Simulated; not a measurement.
Computed with DFT PBE, scalar-relativistic, plane waves, PAW. Several structures of Hf3NbO2 were relaxed, and the powder pattern of one of them was computed from 10° to 70° in 2θ (λ = 1.5406 Å; lines under 1 % are left out).

Cu Kα1 powder pattern (kinematic, no thermal factors).
2θ (°) (relative intensity): 16.35 (14), 32.50 (15), 33.05 (100), 36.59 (27), 43.78 (23), 44.21 (2), 47.03 (43), 55.93 (16), 59.03 (22), 61.36 (8), 68.07 (5), 69.03 (12), 69.34 (12)

**Question.** Which structure gives it?
A.

```
Hf Nb O
1.0
     2.85477    0.00000    0.00000
     0.00000    2.85477    0.00000
     0.00000    0.00000   10.83756
Hf Nb O
3 1 2
Direct
  0.00000 0.00000 0.00000
  0.00000 0.00000 0.71842
  0.00000 0.00000 0.28158
  0.50000 0.50000 0.50000
  0.50000 0.50000 0.88352
  0.50000 0.50000 0.11648
```

B.

```
Hf Nb O
1.0
     3.36287    0.00000    0.00000
    -1.68143    2.91233    0.00000
     0.00000    0.00000   10.57747
Hf Nb O
3 1 2
Direct
  0.33333 0.66667 0.71114
  0.66667 0.33333 0.28886
  0.00000 0.00000 0.00000
  0.00000 0.00000 0.50000
  0.33333 0.66667 0.91765
  0.66667 0.33333 0.08235
```

C.

```
Hf Nb O
1.0
     6.25416    0.00000    0.00000
    -3.12708    5.41626    0.00000
     0.00000    0.00000    2.75245
Hf Nb O
3 1 2
Direct
  0.50000 0.00000 0.00000
  0.00000 0.50000 0.00000
  0.50000 0.50000 0.00000
  0.00000 0.00000 0.50000
  0.33333 0.66667 0.50000
  0.66667 0.33333 0.50000
```

**Answer.** C. Its strongest line, at 2θ = 33.05°, has d = λ/(2 sin θ) = 2.708 Å and is the (2 0 0) reflection of the conventional P6/mmm cell with a = 6.254 Å, c = 2.752 Å. The others have their strongest lines at 40.2° (A); 35.1° (B).

The cells needn't be stable.
